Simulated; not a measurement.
All numbers below come from an electronic-structure code, DFT PBE, scalar-relativistic, plane waves, PAW. Settings: cutoff 420 eV, Γ-centred meshes spaced at most about 0.3 Å⁻¹, and about 0.25 Å⁻¹ or finer for metals (2π included), Gaussian smearing. No spin polarisation.

All energies are static (0 K, no zero-point motion).

Two relaxed structures of MgRe:

A.

```
CELL_PARAMETERS angstrom
2.80121 0.00000 0.00000
-1.40060 2.42592 0.00000
0.00000 0.00000 4.72681
ATOMIC_POSITIONS crystal
Mg 0.00000 0.00000 0.00000
Re 0.33333 0.66667 0.50000
```

B.

```
CELL_PARAMETERS angstrom
0.00000 3.14764 3.14764
3.14764 0.00000 3.14764
3.14764 3.14764 0.00000
ATOMIC_POSITIONS crystal
Mg 0.75000 0.75000 0.75000
Mg 0.50000 0.50000 0.50000
Re 0.00000 0.00000 0.00000
Re 0.25000 0.25000 0.25000
```

Problem. Which form is favoured at zero pressure, and by what margin per atom?

Solution. B is lower, by 208 meV/atom. A has Mg and Re ordered on hcp sites, space group P-6m2 (No. 187), 16.1 Å³/atom and no gap on its mesh; B has the NaTl (B32) type, space group Fd-3m (No. 227), 15.6 Å³/atom and no gap. Counting all near atoms (those within 1.25 times the shortest distance at each site; a plus sign parts nearer from farther groups), A has Mg 12, Re 12 and B has Mg 8+6, Re 8+6. Even the lower one lies +0.16 eV/atom against the reference forms of the elements (uncorrected), so neither is stable at this level. In A, around Mg lie 6 Mg at 2.80 Å and 6 Re at 2.86 Å; around Re lie 6 Re at 2.80 Å and 6 Mg at 2.86 Å. In B, Mg is surrounded by 4 Mg at 2.73 Å, 4 Re at 2.73 Å and 6 Re at 3.15 Å; Re has 4 Mg at 2.73 Å, 4 Re at 2.73 Å and 6 Mg at 3.15 Å. Both come from invented guesses.

These runs have no spin–orbit coupling, which can matter for Re. Cells relaxed within their symmetry can be saddle points.
